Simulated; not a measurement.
**LaPd3 (AuCu3 type): zero-pressure volume and bulk modulus with PBE + D3(BJ)-ATM**

What volume and stiffness does PBE + D3(BJ)-ATM give for LaPd3 (AuCu3 type)?

Program: an electronic-structure code. Level of theory: DFT PBE + D3(BJ)-ATM, scalar-relativistic, plane waves, PAW. These are calculated values, not measurements.

## (1) The system as given

It takes space group Pm-3m (No. 221, cubic). Conventional cell: a = 4.228 Å, b = 4.228 Å, c = 4.228 Å, α = 90.00°, β = 90.00°, γ = 90.00°. La (site symmetry m-3m) has 12 Pd at 2.99 Å as nearest neighbours. Around Pd (site symmetry 4/mmm) lie 4 La at 2.99 Å and 8 Pd at 2.99 Å.

As a file:

```
La Pd
1.0
     4.22800    0.00000    0.00000
     0.00000    4.22800    0.00000
     0.00000    0.00000    4.22800
La Pd
1 3
Direct
  0.00000 0.00000 0.00000
  0.00000 0.50000 0.50000
  0.50000 0.50000 0.00000
  0.50000 0.00000 0.50000
```

At PBE, an earlier run found 0.54 GPa for this cell of 18.895 Å³/atom (6×6×6 mesh), no gap.

## (2) At the given cell

input.yaml

```yaml
crystal:
  lattice:
    - [4.2279988746, 0.0, 0.0]
    - [0.0, 4.2279988746, 0.0]
    - [0.0, 0.0, 4.2279988746]
  atoms:
    - { symbol: La, position: [0.0, 0.0, 0.0] }
    - { symbol: Pd, position: [0.0, 0.5, 0.5] }
    - { symbol: Pd, position: [0.5, 0.5, 0.0] }
    - { symbol: Pd, position: [0.5, 0.0, 0.5] }
basis:
  ecutwfc: 420
  ecutrho_ratio: 4
kpoints:
  mp_grid: { grid: [6, 6, 6] }
hamiltonian:
  xc: pbe
  dispersion: d3bjatm
scf:
  occupations: { method: gaussian, width: 0.05 }
output:
  forces: true
  stress: true
  eigenvalues: true
```

On the command line:

```sh
> dft run input.yaml --threads 4 --pin off --max-ram 6144MiB --backend cpu --events-out ev --progress --plain --runs-dir out
```

After this run come: A step to a new volume; A step to a new volume; Volume × 0.98 of the new zero; Volume × 1.02 of the new zero; Volume × 0.96 of the new zero; Volume × 1.04 of the new zero.

What does the calculation give? Wanted: V0; B0; gap on the mesh; dispersion energy.

As calculated:

```
         quantity           value
               V0  18.318 Å³/atom
               B0         121 GPa
  gap on the mesh    none (metal)
dispersion energy   -542 meV/atom
      time in all             7 s
```

In words: PBE + D3(BJ)-ATM puts the minimum at 18.32 Å³/atom, -3.1 % from the cell given, which stood at 0.5 GPa under PBE, with a bulk modulus of 121 GPa.

Cost: 8 of the runs behind this (inputs of 4 atoms) took 0.97 to 1.5 s of wall time each (median 1 s), on 4 threads of Arm Neoverse V1. For example: PBE single point, 1.5 s. The hosts were shared, and the program was a development build.
